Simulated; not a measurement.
Fluorite SnO2 was put through the program (plane waves). The cell was relaxed beforehand with r2SCAN.

The cell given to it:
```
CELL_PARAMETERS angstrom
0.00000 2.53347 2.53347
2.53347 0.00000 2.53347
2.53347 2.53347 0.00000
ATOMIC_POSITIONS crystal
Sn 0.00000 0.00000 0.00000
O 0.25000 0.25000 0.25000
O 0.75000 0.75000 0.75000
```

What the program printed (shortened):
```
Pseudopotential: Sn, paw, valence charge 14, recommended cutoff 500 eV (meta_gga)
Pseudopotential: O, paw, valence charge 6, recommended cutoff 500 eV (meta_gga)
Functional definition: r2SCAN
  parameter k0 = 0.174
  parameter k1 = 0.065
  parameter a1 = 4.9479
  exchange = r2scan_x(k0 = k0, k1 = k1, a1 = a1)
  correlation = r2scan_c
Crystal: 3 atoms, lattice volume = 32.522 Å³
Basis set: ecut = 500 eV, 869 PW (Γ)
Bands: 17, of which v1, the nominal top of the filled ones, is band 13 counted from 1 (12 counted from 0)
Symmetry: 48 space group operations
k-points: 59 of 512 (irreducible under 8 space group operations, time reversal used)
SCF converged after 8 iterations
Free energy (F): -7175.372310 eV
Fermi energy:    11.432469 eV
--- Band table (eV; the first three rows and the last of 59) ---
  k-point 0: bands = […, 8.4060, 8.4060, 8.4060, 10.0018, 10.0018, 10.0018, 12.2706, 19.3262, 19.3262, 19.3262]
  k-point 1: bands = […, 7.8773, 8.3305, 8.3305, 9.1780, 9.8887, 9.8887, 13.5131, 19.1254, 19.7307, 19.7307]
  k-point 2: bands = […, 6.7107, 8.1640, 8.1640, 8.3276, 9.6169, 9.6169, 15.2828, 19.1615, 20.8062, 20.8062]
  k-point 58: bands = […, 3.2740, 5.2407, 8.2124, 8.2124, 11.0976, 11.4325, 16.5730, 21.0573, 22.1217, 22.1217]
--- Dielectric response (ions clamped): 3 representative field directions + reference, inside a basis on a mesh of 512 k-points ---
  ε∞ (high-frequency dielectric tensor):
        4.976310     0.000000     0.000000
        0.000000     4.976310     0.000000
        0.000000     0.000000     4.976310
  Born effective charges Z* (e; rows j = field, columns β = displacement):
    site 0:
         4.56251    0.00000    0.00000
         0.00000    4.56251    0.00000
         0.00000    0.00000    4.56251
    site 1:
        -2.28125    0.00000    0.00000
         0.00000   -2.28125    0.00000
         0.00000    0.00000   -2.28125
    site 2:
        -2.28125    0.00000    0.00000
         0.00000   -2.28125    0.00000
         0.00000    0.00000   -2.28125
  ε∞ is read to err by 1.6e-2, Z* by 2.9e-2 e
```

Question: Which of these blocks stood in the input: relax, gw, phonons, dielectric, magnetization (spin_orbit)?

Answer: dielectric. A response with clamped ions alone is the dielectric block.

Question: Which k mesh was typed?

Answer: 8×8×8, Γ-centred.

Question: How were the bands filled?

Answer: Fixed occupations.

Command: `dft run input.yaml --threads 2 --pin off --max-ram 2211MiB --backend cpu --events-out ev --progress --plain --runs-dir out`. It took 51 s on 2 threads of Arm Neoverse V1, with other jobs on the host; peak host memory 0.7 GiB.

The calculation is spin-unpolarised, and the structure need not be a phase that has been made.

No spin-orbit coupling is included; it can move band edges with weight on the heavy atoms by tenths of an eV.
